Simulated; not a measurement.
An input:

```yaml
crystal:
  lattice:
    - [0.0, 3.0425332347, 3.0425332347]
    - [3.0425332347, 0.0, 3.0425332347]
    - [3.0425332347, 3.0425332347, 0.0]
  atoms:
    - { symbol: Zn, position: [0.125, 0.125, 0.125] }
    - { symbol: Zn, position: [0.875, 0.875, 0.875] }
hamiltonian:
  xc: revpbe
  pseudopotentials:
    kind: paw
    paw:
      Zn: "pseudopotentials/Zn.paw"
basis:
  ecutwfc: 420
  fft_grid_basis: typed
kpoints:
  mp_grid: { grid: [10, 10, 10], shift: [0, 0, 0] }
magnetization:
  spin_polarized: false
scf:
  occupations: { method: fermi_dirac, width: 0.1 }
  lower_state_search: "off"
output:
  stress: true
```

Output

```
Engine: dft, aarch64-unknown-linux-gnu
Pseudopotentials: kind: paw
Pseudopotential: Zn, paw, valence charge 12, recommended cutoff 420 eV (normal) 
Functional definition: revPBE
  parameter kappa = 1.245
  parameter beta = 0.06672455060314922
  exchange = pbe_x(kappa = kappa, mu = beta*pi^2/3)
  correlation = pbe_c(beta = beta)
Crystal: 2 atoms, lattice volume = 56.330 Å³
Basis set: ecut = 420 eV, 1067 PW (Γ)
Bands: 16, of which v1, the nominal top of the filled ones, is band 12 counted from 1 (11 counted from 0)
Symmetry: 48 space group operations
Space group: Fd-3m (ITA 227), of the structure as read, at distance tolerance 3.8e-5 Å
k-points: 47 of 1000
Non-local potential: Zn, projectors of the file, l = 0: 2, l = 1: 2, l = 2: 3, l = 3: 1
PAW form: soft (Blöchl's): semilocal exchange-correlation on the pseudo side does not see the compensation charge
PAW frozen core: Zn, regenerated for the run's functional, and the local potential with it (the file was generated under x = pbe(κ = 0.804, μ = 0.2195149727645171), c = pbe(β = 0.06672455060314922))
PAW one-centre angular grid: Zn, 590 points (default); XC on 64 Gauss nodes
Initial density: superposition of atomic densities (neutral atoms: chi_scale 0, normalization atom), corrected by the library's trained network
Initial wavefunctions: pseudopotential atomic-orbital guess
Functional: x = revpbe(κ = 1.245, μ = 0.2195149727645171), c = pbe(β = 0.06672455060314922)
SCF iter   1: F=—  HF=-6644.915423 eV  |F-HF|=—  |Δ(HF+E_count)|=         —  Δρ=4.30e-3  dr2=5.00e-3  ethr=1.77e-3  ⟨swp⟩=5.3  Hψ=3626  notcnv=0
SCF iter   2: F=—  HF=-6644.924083 eV  |F-HF|=—  |Δ(HF+E_count)|=   8.66e-3  Δρ=8.08e-3  dr2=2.05e-2  ethr=2.08e-5  ⟨swp⟩=2.0  Hψ=1876  notcnv=0  defer=2
SCF iter   3: F=—  HF=-6644.913833 eV  |F-HF|=—  |Δ(HF+E_count)|=   1.02e-2  Δρ=4.16e-4  dr2=5.95e-5  ethr=2.08e-5  ⟨swp⟩=2.0  Hψ=1494  notcnv=0  defer=2
SCF iter   4: F=—  HF=-6644.913840 eV  |F-HF|=—  |Δ(HF+E_count)|=   6.30e-6  Δρ=2.87e-4  dr2=2.88e-5  ethr=2.48e-7  ⟨swp⟩=1.9  Hψ=1529  notcnv=0  defer=1
SCF iter   5: F=—  HF=-6644.913837 eV  |F-HF|=—  |Δ(HF+E_count)|=   2.54e-6  Δρ=8.04e-5  dr2=2.03e-6  ethr=1.20e-7  ⟨swp⟩=2.0  Hψ=1313  notcnv=0  defer=1
SCF iter   6: F=—  HF=-6644.913836 eV  |F-HF|=—  |Δ(HF+E_count)|=   4.81e-7  Δρ=1.73e-5  dr2=1.00e-7  ethr=4.17e-10  ⟨swp⟩=3.1  Hψ=3310  notcnv=0
SCF iter   7: F=-6644.913836 eV  HF=-6644.913836 eV  |F-HF|=8.07e-10  |Δ(HF+E_count)|=   2.21e-8  Δρ=2.40e-6  dr2=1.85e-9  ethr=4.17e-10  ⟨swp⟩=4.0  Hψ=2628  notcnv=0
SCF 1 converged in 7 iterations: F = -6644.913836 eV  dr2 = 1.85e-9
SCF converged after 7 iterations
Free energy (F): -6644.913836 eV
Harris-Foulkes:  -6644.913836 eV  (|F-HF|=8.07e-10)
Internal energy: -6644.876751 eV  (E = F + TS)
E sigma→0 (E₀):  -6644.895294 eV
Entropy (-TS):   -0.037085 eV (-18.543 meV/atom)
Fermi energy:    4.263750 eV
--- Per-component energies (eV) ---
  E_band       = -51.731228
  E_kinetic    = 258.309303
  E_local      = -4070.220502  (includes V_loc(G=0)·N_el)
  E_nonlocal   = 1222.316433
  E_hartree    = 1711.017471
  E_xc         = -272.694769
  E_vxc        = -99.643816  (∫ρ·V_xc dr)
  E_paw        = -3657.883361  (= ΣΔE_a)
  E_vpaw       = -784.529538  (= ΣTr[D̂ρ^β])
  E_aug_tail   = -0.000712  (compensation charges beyond the density's cutoff)
  E_ewald      = -1835.606805
  E_core_change = -0.113808  (= ΣΔE_core)
  E_smearing   = -0.037085  (= −TS)
  E_closure    = -0.000000  (closes the sum)
  Σ components = -6644.913836   (vs F -6644.913836, Δ=0.00e0)
--- Stress (GPa, compression-positive) ---
       -1.239170       0.000000       0.000000
       -0.000000      -1.239170      -0.000000
        0.000000      -0.000000      -1.239170
  P = ⅓ Tr σ = -1.2392 GPa (-12.392 kbar)
```

Timing: the revPBE equation of state behind this (2 atoms in its input) took 1.4 s on 2 threads of Arm Neoverse V1. The host was shared, and the program was a development build.
